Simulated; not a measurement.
KRbF2, ordered on the rocksalt lattice (R-3m) with 4 atoms a cell, relaxed with r2SCAN, was run under altered settings. All numbers are computed, without spin polarisation but where a row says otherwise.

```xyz
4
Lattice="1.9328 1.1159 6.3452 -1.9328 1.1159 6.3452 0.0000 -2.2318 6.3452" Properties=species:S:1:pos:R:3 pbc="T T T"
K     1.9328    1.1159    6.3452
Rb    0.0000    0.0000    9.5178
F     0.0000    0.0000    4.8518
F     0.0000    0.0000   14.1839
```

The base run's other keys:
```yaml
kpoints:
  mp_grid: { grid: [4, 4, 4] }
hamiltonian:
  xc: hse06
scf:
  occupations: { method: fixed }
  n_extra_bands: 5
```

It takes 13 iterations with 1629 plane waves at 420 eV and 13 k points, and leaves a mean stress of +0.91 GPa. The gap over this mesh is 7.960 eV. It ran on 4 threads of Arm Neoverse N1 (shared host).

Outcomes, with energy and stress as changes against the base:
```
                                  setting    outcome  ΔF (meV/atom)  Δ mean stress (GPa)  gap on the mesh (eV)  iterations  wall time
PBE hybrid, exx coeff 0.35, omega 0.3 1/Å  converged              –                 -0.3                 8.382          14       22 s
                  basis.ecutrho_ratio: 12  converged            0.0                  0.0                 7.960          13       26 s
```
A dash marks a value that wasn't obtained or can't be compared. Stress is positive in compression. The base took 23 s.

- PBE hybrid, exx coeff 0.35, omega 0.3 1/Å. That is 35 % exact exchange, screened with ω = 0.3 1/Å, against HSE06's 25 % screened at 0.208 1/Å. The mean stress moves by -0.3 GPa and the gap on the mesh by +0.422 eV (to 8.382). Totals of different functionals aren't comparable.

Within 1 meV an atom, 0.1 GPa and 0.005 eV of the base stay: basis.ecutrho_ratio: 12.

The runs are scalar-relativistic, without spin-orbit coupling.

The program warns that its thresholds are loose for a hybrid's stress.

The meshes of the hybrids are coarse, so their gaps aren't converged to the digits shown.
